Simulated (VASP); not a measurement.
# TiSi (I4_1/amd) in VASP: density of states with PBE

Aim: the density of states of TiSi with PBE.

All numbers are computed with VASP 6.6.1; they aren't measurements. Logs are shortened: lines on timing, memory, paths and dates and some standing lists are left out, and cuts for length are marked.

## 1. The structure

Symmetry: I4_1/amd, No. 141, tetragonal system. Conventional cell: a = 3.568 Å, b = 3.568 Å, c = 18.810 Å, α = 90.00°, β = 90.00°, γ = 90.00°. Ti (site symmetry 2mm) is surrounded by 7 Si at 2.56 to 2.79 Å. Around Si (site symmetry 2mm) lie 2 Si at 2.38 Å and 5 Ti at 2.56 to 2.58 Å.

The cell was built by a generator and needn't be a form met in nature.

## 2. Density of states, PBE

POSCAR reads:

```
TiSi
1.0
   -1.7838600000      1.7838600000      9.4049500000
    1.7838600000     -1.7838600000      9.4049500000
    1.7838600000      1.7838600000     -9.4049500000
Ti Si
4 4
Direct
    0.9469170000      0.4469170000      0.5000000000
    0.8030830000      0.8030830000      0.0000000000
    0.5530830000      0.0530830000      0.5000000000
    0.1969170000      0.1969170000      0.0000000000
    0.0829610000      0.5829610000      0.5000000000
    0.6670390000      0.6670390000      0.0000000000
    0.4170390000      0.9170390000      0.5000000000
    0.3329610000      0.3329610000      0.0000000000
```

INCAR.step1 reads:

```
SYSTEM = TiSi
PREC = Accurate
ENCUT = 520
EDIFF = 1E-6
ISMEAR = 0
SIGMA = 0.1
LREAL = .FALSE.
LASPH = .TRUE.
NELM = 100
ALGO = Normal
ISIF = 2
LWAVE = .FALSE.
LCHARG = .TRUE.
LMAXMIX = 4
GGA = PE
NBANDS = 42
KPAR = 4
```

KPOINTS.step1 reads:

```
Automatic mesh
0
G
  12 12 12
  0 0 0
```

INCAR.step2 reads:

```
SYSTEM = TiSi
PREC = Accurate
ENCUT = 520
EDIFF = 1E-6
ISMEAR = -5
SIGMA = 0.1
LREAL = .FALSE.
LASPH = .TRUE.
NELM = 100
ALGO = Normal
ISIF = 2
LWAVE = .FALSE.
LCHARG = .FALSE.
LMAXMIX = 4
GGA = PE
LORBIT = 11
NBANDS = 42
KPAR = 4
NEDOS = 2001
ICHARG = 11
```

KPOINTS.step2 reads:

```
Automatic mesh
0
G
  18 18 18
  0 0 0
```

Potentials or basis: VASP PAW PBE potentials, release 64 (Ti_sv, Si).

Run with:

```sh
$ cat potpaw_PBE.64/Ti_sv/POTCAR potpaw_PBE.64/Si/POTCAR > POTCAR
$ cp INCAR.step1 INCAR
$ cp KPOINTS.step1 KPOINTS
$ mpirun -np 4 vasp_std > vasp.out
$ cp INCAR.step2 INCAR
$ cp KPOINTS.step2 KPOINTS
$ mpirun -np 4 vasp_std > vasp.out
```

OUTCAR:

```text
SYSTEM = TiSi
   PREC = Accurate
   ENCUT = 520
   EDIFF = 1E-6
   ISMEAR = -5
   LREAL = .FALSE.
   LASPH = .TRUE.
   NELM = 100
   ISIF = 2
   GGA = PE
   LORBIT = 11
   ICHARG = 11

 ion  position               nearest neighbor table
   1  0.947  0.447  0.500-   5 2.56   7 2.58   7 2.58   7 2.58   7 2.58   8 2.79   8 2.79
   2  0.803  0.803  0.000-   6 2.56   8 2.58   8 2.58   8 2.58   8 2.58   7 2.79   7 2.79
   3  0.553  0.053  0.500-   7 2.56   5 2.58   5 2.58   5 2.58   5 2.58   6 2.79   6 2.79
   4  0.197  0.197  0.000-   8 2.56   6 2.58   6 2.58   6 2.58   6 2.58   5 2.79   5 2.79
   5  0.083  0.583  0.500-   6 2.38   6 2.38   1 2.56   3 2.58   3 2.58   3 2.58   3 2.58   4 2.79
                             4 2.79
   6  0.667  0.667  0.000-   5 2.38   5 2.38   2 2.56   4 2.58   4 2.58   4 2.58   4 2.58   3 2.79
                             3 2.79
   7  0.417  0.917  0.500-   8 2.38   8 2.38   3 2.56   1 2.58   1 2.58   1 2.58   1 2.58   2 2.79
                             2 2.79
   8  0.333  0.333  0.000-   7 2.38   7 2.38   4 2.56   2 2.58   2 2.58   2 2.58   2 2.58   1 2.79
                             1 2.79

  LATTYP: Found a body centered tetragonal cell.
 ALAT       =     3.5677200000
 C/A-ratio  =     5.2722467010

  Lattice vectors:

 A1 = (  -1.7838600000,   1.7838600000,   9.4049500000)
 A2 = (   1.7838600000,  -1.7838600000,   9.4049500000)
 A3 = (   1.7838600000,   1.7838600000,  -9.4049500000)

Analysis of symmetry for initial positions (statically):
=====================================================================
 Subroutine PRICEL returns:
 Original cell was already a primitive cell.

 Routine SETGRP: Setting up the symmetry group for a
 body centered tetragonal supercell.

 Subroutine GETGRP returns: Found 16 space group operations
 (whereof  8 operations were pure point group operations)
 out of a pool of 16 trial point group operations.

The static configuration has the point symmetry D_2d.
 The point group associated with its full space group is D_4h.

Analysis of symmetry for dynamics (positions and initial velocities):
=====================================================================
 Subroutine PRICEL returns:
 Original cell was already a primitive cell.

 Routine SETGRP: Setting up the symmetry group for a
 body centered tetragonal supercell.

 Subroutine GETGRP returns: Found 16 space group operations
 (whereof  8 operations were pure point group operations)
 out of a pool of 16 trial point group operations.

The dynamic configuration has the point symmetry D_2d.
 The point group associated with its full space group is D_4h.

 Subroutine INISYM returns: Found 16 space group operations
 (whereof  8 operations are pure point group operations),
 and found     1 'primitive' translations

----------------------------------------------------------------------------------------

                                     Primitive cell

  volume of cell :     119.7121

  direct lattice vectors                    reciprocal lattice vectors
    -1.783860000  1.783860000  9.404950000     0.000000000  0.280291054  0.053163494
     1.783860000 -1.783860000  9.404950000     0.280291054  0.000000000  0.053163494
     1.783860000  1.783860000 -9.404950000     0.280291054  0.280291054  0.000000000

  length of vectors
     9.737422529  9.737422529  9.737422529     0.285288332  0.285288332  0.396391410

  position of ions in fractional coordinates (direct lattice)
     0.946917000  0.446917000  0.500000000
     0.803083000  0.803083000  0.000000000
     0.553083000  0.053083000  0.500000000
     0.196917000  0.196917000  0.000000000
     0.082961000  0.582961000  0.500000000
     0.667039000  0.667039000  0.000000000
     0.417039000  0.917039000  0.500000000
     0.332961000  0.332961000  0.000000000

  ion indices of the primitive-cell ions
   primitive index   ion index
                 1           1
                 2           2
                 3           3
                 4           4
                 5           5
                 6           6
                 7           7
                 8           8

----------------------------------------------------------------------------------------

 KPOINTS: Automatic mesh

Automatic generation of k-mesh.
 Grid dimensions read from file:
 generate k-points for:   18   18   18

 Generating k-lattice:

  Cartesian coordinates                     Fractional coordinates (reciprocal lattice)
     0.000000000  0.015571725  0.002953527     0.055555556  0.000000000  0.000000000
     0.015571725  0.000000000  0.002953527     0.000000000  0.055555556  0.000000000
     0.015571725  0.015571725  0.000000000     0.000000000  0.000000000  0.055555556

  Length of vectors
     0.015849352  0.015849352  0.022021745

  Shift w.r.t. Gamma in fractional coordinates (k-lattice)
     0.000000000  0.000000000  0.000000000

 TETIRR: Found   7414 inequivalent tetrahedra from    34992

 Subroutine IBZKPT returns following result:
 ===========================================

 Found    480 irreducible k-points:

 Following reciprocal coordinates:
            Coordinates               Weight
  0.000000  0.000000  0.000000      1.000000
  0.055556  0.000000 -0.000000      8.000000
  0.111111  0.000000 -0.000000      8.000000
  0.166667  0.000000 -0.000000      8.000000
  0.222222  0.000000 -0.000000      8.000000
  0.277778  0.000000 -0.000000      8.000000
[... 16 lines left out ...]
 -0.277778  0.055556  0.000000     16.000000
 -0.222222  0.055556  0.000000     16.000000
 [... further k-points ...]
   k-points           NKPTS =    480   k-points in BZ     NKDIM =    480   number of bands    NBANDS=     42
   number of dos      NEDOS =   2001   number of ions     NIONS =      8
   total plane-waves  NPLWV = 373248
   dimension x,y,z NGX =    72 NGY =   72 NGZ =   72
   dimension x,y,z NGXF=   144 NGYF=  144 NGZF=  144
   ions per type =               4   4
   NGX,Y,Z   is equivalent  to a cutoff of  12.29, 12.29, 12.29 a.u.
   NGXF,Y,Z  is equivalent  to a cutoff of  24.58, 24.58, 24.58 a.u.
 SYSTEM =  TiSi
   PREC   = accura    normal or accurate (medium, high low for compatibility)
   ISTART =      0    job   : 0-new  1-cont  2-samecut
   ICHARG =     11    charge: 1-file 2-atom 10-const
   ISPIN  =      1    spin polarized calculation?
   LNONCOLLINEAR =      F non collinear calculations
   LSORBIT =      F    spin-orbit coupling
   LASPH  =      T    aspherical Exc in radial PAW
   ENCUT  =  520.0 eV  38.22 Ry    6.18 a.u.  18.11 18.11 18.11*2*pi/ulx,y,z
   NELM   =    100;   NELMIN=  2; NELMDL=  0     # of ELM steps
   EDIFF  = 0.1E-05   stopping-criterion for ELM
   LREAL  =      F    real-space projection
[... 7 lines left out ...]
   TEBEG  =    0.0;   TEEND  =   0.0 temperature during run
   PSTRESS=    0.0 pullay stress
   NELECT =      64.0000    total number of electrons
   NUPDOWN=      -1.0000    fix difference up-down
   EMIN   =  10.00;   EMAX   =-10.00  energy-range for DOS
   EFERMI =   0.00;   METHOD = LEGACY
   ISMEAR =    -5;   SIGMA  =   0.10  broadening in eV -4-tet -1-fermi 0-gaus
   EFERMI_NEDOS =   21; number of points for ismear=-14 and -15
   IALGO  =     38    algorithm
   IMIX   =      4    mixing-type and parameters
     AMIX     =   0.40;   BMIX     =  1.00
     AMIX_MAG =   1.60;   BMIX_MAG =  1.00
  volume/ion in A,a.u.               =      14.96       100.98
  Fermi-wavevector in a.u.,A,eV,Ry     =   1.328685  2.510851 24.019790  1.765405
  Thomas-Fermi vector in A             =   2.457904
   LORBIT       =     11    0 simple, 1 ext, 2 COOP (PROOUT), +10 PAW based schemes
   GGA     = PE    functional components
   LHFCALC =     F    Hartree Fock is set to
   AEXX    =    0.0000 exact exchange contribution
   IVDW    =     0    specifies the selected vdW correction
   LEPSILON=     F    determine dielectric tensor
   LRPA    =     F    only Hartree local field effects (RPA)
 non-spin polarized calculation
 Fermi weights with tetrahedron method with Bloechl corrections
  energy-cutoff  :      520.00
  volume of cell :      119.71
 maximum number of plane-waves:      3263

 number of electron      64.0000002 magnetization

 Free energy of the ion-electron system (eV)
  ---------------------------------------------------
  ext. energy  EPLUGINS =         0.00000000
  ---------------------------------------------------
  free energy    TOTEN  =       -59.11406175 eV

  energy without entropy =      -59.11406175  energy(sigma->0) =      -59.11406175

 E-fermi :   9.7282     XC(G=0): -11.5826

 val. band max:        9.7474124935   @ k =  -0.3889  -0.3889   0.3333
 cond. band min:       9.7149482112   @ k =  -0.2222   0.3889   0.2222
 fundamental gap:     -0.0324642824
 Fermi energy:         9.7281748974

 k-point     1 :       0.0000    0.0000    0.0000
  band No.  band energies     occupation
      1     -47.1748      2.00000
      2     -47.1630      2.00000
      3     -47.1504      2.00000
      4     -47.1387      2.00000
      5     -23.5291      2.00000
      6     -23.4701      2.00000
[... 34 lines left out ...]
     41      11.8717      0.00000
     42      11.9897      0.00000

 k-point     2 :       0.0556    0.0000   -0.0000
  band No.  band energies     occupation
      1     -47.1744      2.00000
      2     -47.1628      2.00000
      3     -47.1504      2.00000
      4     -47.1388      2.00000
      5     -23.5284      2.00000
      6     -23.4760      2.00000
[... 979 lines left out ...]
     41      11.8240      0.00000
     42      12.0533      0.00000

 k-point    24 :      -0.2222    0.0556    0.0000
  band No.  band energies     occupation
      1     -47.1695      2.00000
      2     -47.1597      2.00000
      3     -47.1507      2.00000
      4     -47.1410      2.00000
      5     -23.5271      2.00000
      6     -23.5076      2.00000
[... 34 lines left out ...]
     41      11.7192      0.00000
     42      12.0512      0.00000

 [... further k-points ...]
[... 5 lines left out ...]
  --------------------------------------------------------------------------------------
  -------------------------------------------------------------------------------------
  Total       -0.0579930     -0.0579930     -0.0793438      0.0000000      0.0000000      0.0000000
  in kB       -0.7761541     -0.7761541     -1.0619043      0.0000000      0.0000000      0.0000000
  external PRESSURE =      -0.8714042 kB  Pullay stress =       0.0000000 kB

 VOLUME and BASIS-vectors are now :
 -----------------------------------------------------------------------------
  energy-cutoff  :      520.00
  volume of cell :      119.71
      direct lattice vectors                 reciprocal lattice vectors
    -1.783860000  1.783860000  9.404950000     0.000000000  0.280291054  0.053163494
     1.783860000 -1.783860000  9.404950000     0.280291054  0.000000000  0.053163494
     1.783860000  1.783860000 -9.404950000     0.280291054  0.280291054  0.000000000

 POSITION                                       TOTAL-FORCE (eV/Angst)
 -----------------------------------------------------------------------------------
     -0.00000      1.78386      8.40646         0.000000     -0.000000     -0.001606
      0.00000      0.00000     15.10591        -0.000000      0.000000      0.001606
      0.00000      1.78386      0.99849         0.000000     -0.000000      0.001606
      0.00000      0.00000      3.70399        -0.000000      0.000000     -0.001606
      1.78386     -0.00000      1.56049        -0.000000      0.000000     -0.007101
      0.00000      0.00000     12.54694         0.000000     -0.000000      0.007101
      1.78386      0.00000      7.84446        -0.000000      0.000000      0.007101
      0.00000      0.00000      6.26296         0.000000     -0.000000     -0.007101
 -----------------------------------------------------------------------------------
    total drift:                               -0.000000      0.000000      0.000000

  FREE ENERGIE OF THE ION-ELECTRON SYSTEM (eV)
  ---------------------------------------------------
  free  energy   TOTEN  =       -59.1140617459 eV

  energy  without entropy=      -59.1140617459  energy(sigma->0) =      -59.11406175

 total charge

# of ion       s       p       d       tot
------------------------------------------
    1        2.163   6.133   1.987  10.284
    2        2.163   6.133   1.987  10.284
    3        2.163   6.133   1.987  10.284
    4        2.163   6.133   1.987  10.284
    5        0.757   0.972   0.000   1.729
    6        0.757   0.972   0.000   1.729
    7        0.757   0.972   0.000   1.729
    8        0.757   0.972   0.000   1.729
--------------------------------------------------
tot         11.680  28.423   7.950  48.052
```

Run time: 29 min. Hardware: 4 MPI ranks of Intel Xeon 6975P-C (Granite Rapids), shared host; peak memory 2 GiB.

Results:

```yaml
Valence_electrons_inside_the_program's_atomic_spheres: Ti 10.28; Si 1.73
```

States per cell in windows of 0.5 eV (zero at the Fermi level; states under -8 eV left out):
| from (eV) | total | Ti1_d | Ti2_d | Ti3_d | Ti4_d | Si5_p | Si6_p |
| --- | --- | --- | --- | --- | --- | --- | --- |
| -8.0 | 0.67 | 0.01 | 0.01 | 0.01 | 0.01 | 0.01 | 0.01 |
| -7.5 | 0.96 | 0.01 | 0.01 | 0.01 | 0.01 | 0.01 | 0.01 |
| -7.0 | 0.98 | 0.02 | 0.02 | 0.02 | 0.02 | 0.01 | 0.01 |
| -6.5 | 0.76 | 0.01 | 0.01 | 0.01 | 0.01 | 0.02 | 0.02 |
| -6.0 | 0.58 | 0.01 | 0.01 | 0.01 | 0.01 | 0.02 | 0.02 |
| -5.5 | 0.67 | 0.01 | 0.01 | 0.01 | 0.01 | 0.03 | 0.03 |
| -5.0 | 1.58 | 0.04 | 0.04 | 0.04 | 0.04 | 0.08 | 0.08 |
| -4.5 | 1.62 | 0.04 | 0.04 | 0.04 | 0.04 | 0.09 | 0.09 |
| -4.0 | 1.85 | 0.07 | 0.07 | 0.07 | 0.07 | 0.10 | 0.10 |
| -3.5 | 2.85 | 0.13 | 0.13 | 0.13 | 0.13 | 0.15 | 0.15 |
| -3.0 | 3.48 | 0.20 | 0.20 | 0.20 | 0.20 | 0.18 | 0.18 |
| -2.5 | 1.87 | 0.16 | 0.16 | 0.16 | 0.16 | 0.08 | 0.08 |
| -2.0 | 2.81 | 0.30 | 0.30 | 0.30 | 0.30 | 0.07 | 0.07 |
| -1.5 | 2.62 | 0.33 | 0.33 | 0.33 | 0.33 | 0.03 | 0.03 |
| -1.0 | 2.57 | 0.37 | 0.37 | 0.37 | 0.37 | 0.03 | 0.03 |
| -0.5 | 1.63 | 0.25 | 0.25 | 0.25 | 0.25 | 0.01 | 0.01 |
| 0.0 | 2.63 | 0.43 | 0.43 | 0.43 | 0.43 | 0.02 | 0.02 |
| 0.5 | 2.76 | 0.48 | 0.48 | 0.48 | 0.48 | 0.02 | 0.02 |
| 1.0 | 4.51 | 0.86 | 0.86 | 0.86 | 0.86 | 0.02 | 0.02 |
| 1.5 | 6.43 | 1.30 | 1.30 | 1.30 | 1.30 | 0.03 | 0.03 |
| 2.0 | 2.50 | 0.49 | 0.49 | 0.49 | 0.49 | 0.02 | 0.02 |
| 2.5 | 1.30 | 0.23 | 0.23 | 0.23 | 0.23 | 0.01 | 0.01 |
| 3.0 | 0.06 | 0.01 | 0.01 | 0.01 | 0.01 | 0.00 | 0.00 |
| 3.5 | 0.00 | 0.00 | 0.00 | 0.00 | 0.00 | 0.00 | 0.00 |
| 4.0 | 0.00 | 0.00 | 0.00 | 0.00 | 0.00 | 0.00 | 0.00 |
| 4.5 | 0.00 | 0.00 | 0.00 | 0.00 | 0.00 | 0.00 | 0.00 |
| 5.0 | 0.00 | 0.00 | 0.00 | 0.00 | 0.00 | 0.00 | 0.00 |
| 5.5 | 0.00 | 0.00 | 0.00 | 0.00 | 0.00 | 0.00 | 0.00 |

Caveat: tetrahedron occupations give inexact forces and stress in metals.
